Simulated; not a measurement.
# Single run: BiPd

Run with:

```bash
dft run input.yaml --threads 1 --pin off --max-ram 2560MiB --backend cpu --events-out ev --progress --plain --runs-dir out
```

Input:

```yaml
crystal:
  lattice:
    - [4.247976, 0.0, 0.0]
    - [-2.123988, 3.678855, 0.0]
    - [0.0, 0.0, 5.404725]
  atoms:
    - { symbol: Pd, position: [0.0, 0.0, 0.0] }
    - { symbol: Pd, position: [0.0, 0.0, 0.5] }
    - { symbol: Bi, position: [0.33333, 0.66667, 0.25] }
    - { symbol: Bi, position: [0.66666, 0.33333, 0.75] }
  symmetry: { tolerance: 0.0003 }
kpoints:
  mp_grid: { grid: [5, 5, 4], shift: [0, 0, 0] }
magnetization:
  spin_polarized: false
scf:
  occupations: { method: fermi_dirac }
hamiltonian:
  pseudopotentials: { kind: paw }
  xc: r2scan
  hubbard: { sites: [{ species: Pd, l: d, u_eff: 3.0 }], double_counting: fll }
basis:
  ecutwfc: 500
output:
  forces: true
  stress: true
  eigenvalues: true
```

Origin of the cell: a known structure type with other elements, at an estimated volume, so it need not be a known compound.

The smearing width isn't typed, so it takes its default of 0.1 eV.

Output (shortened):

```
SCF iter   1: F=—  HF=-38795.055135 eV  Δρ=1.02e-1  dr2=1.18e1  dr2_τ=2.58e-1  defer=2
SCF iter   2: F=—  HF=-38792.873655 eV  Δρ=2.13e-2  dr2=2.14e-1  dr2_τ=2.28e-1  defer=9
SCF iter   3: F=—  HF=-38793.039778 eV  Δρ=1.19e-2  dr2=6.30e-2  dr2_τ=5.08e-3  defer=17
SCF iter   4: F=—  HF=-38793.084183 eV  Δρ=2.05e-3  dr2=2.94e-3  dr2_τ=1.64e-4  defer=17
SCF iter   5: F=—  HF=-38793.085765 eV  Δρ=6.98e-4  dr2=3.70e-4  dr2_τ=1.55e-5  defer=17
SCF iter   6: F=—  HF=-38793.085834 eV  Δρ=1.19e-4  dr2=1.54e-5  dr2_τ=1.04e-6  defer=17
SCF iter   7: F=—  HF=-38793.085849 eV  Δρ=5.98e-5  dr2=4.19e-6  dr2_τ=1.81e-7  defer=17
SCF iter   8: F=—  HF=-38793.085849 eV  Δρ=9.89e-6  dr2=1.27e-7  dr2_τ=1.87e-9  defer=17
SCF iter   9: F=-38793.085849 eV  HF=-38793.085849 eV  Δρ=2.58e-6  dr2=9.31e-9  dr2_τ=8.00e-11
SCF 1 converged in 9 iterations: F = -38793.085849 eV  dr2 = 9.31e-9
SCF converged after 9 iterations
Free energy (F): -38793.085849 eV
Harris-Foulkes:  -38793.085849 eV  (|F-HF|=1.48e-9)
Internal energy: -38793.012671 eV  (E = F + TS)
E sigma→0 (E₀):  -38793.049260 eV
Entropy (-TS):   -0.073178 eV (-18.295 meV/atom)
Fermi energy:    15.571918 eV
--- Per-component energies (eV) ---
  E_band       = -545.268782
  E_kinetic    = 1646.646035
  E_local      = -7322.038203  (includes V_loc(G=0)·N_el)
  E_nonlocal   = 1561.646857
  E_hartree    = 2808.131640
  E_xc         = -604.793720
  E_vxc        = -782.495706  (∫ρ·V_xc dr)
  E_hubbard    = 1.420314  (on-site DFT+U / exact-exchange correction)
  E_vhub       = -25.617994  (the Hubbard potential's part of the band-sum identity)
  E_paw        = -28927.606433  (= ΣΔE_a)
  E_vpaw       = -1296.098691  (= ΣTr[D̂ρ^β])
  E_aug_tail   = -0.000322  (compensation charges beyond the density's cutoff)
  E_vtau       = 56.428865  (kinetic-family band-sum trace: ∫τ·v_τ [+ j·A + Jᵃ·Aᵃ] dr)
  E_ewald      = -7957.265760
  E_core_change = 0.846921  (= ΣΔE_core)
  E_smearing   = -0.073178  (= −TS)
  Σ components = -38793.085849   (vs F -38793.085849, Δ=0.00e0)
--- Forces (eV/Å), atoms counted from 1 ---
  atom   1  Pd     0.000000     0.000000     0.000000
  atom   2  Pd     0.000000     0.000000     0.000000
  atom   3  Bi    -0.000000     0.000000     0.000000
  atom   4  Bi     0.000000    -0.000000     0.000000
  max |Σ_I F_I| component: 2.31e-18 eV/Å
--- Stress (GPa, compression-positive) ---
        7.287159       0.000000       0.000000
        0.000000       7.287159       0.000000
        0.000000       0.000000      12.153798
  P = ⅓ Tr σ = 8.9094 GPa (89.094 kbar)
Occupation matrices written to <dir>
```

Caveats: no spin-orbit coupling, though heavy elements are present; the k mesh is coarse if the cell is a metal.

The run took 4.9 s of wall time on 1 CPU thread(s) of a shared host, from the program's own first density.
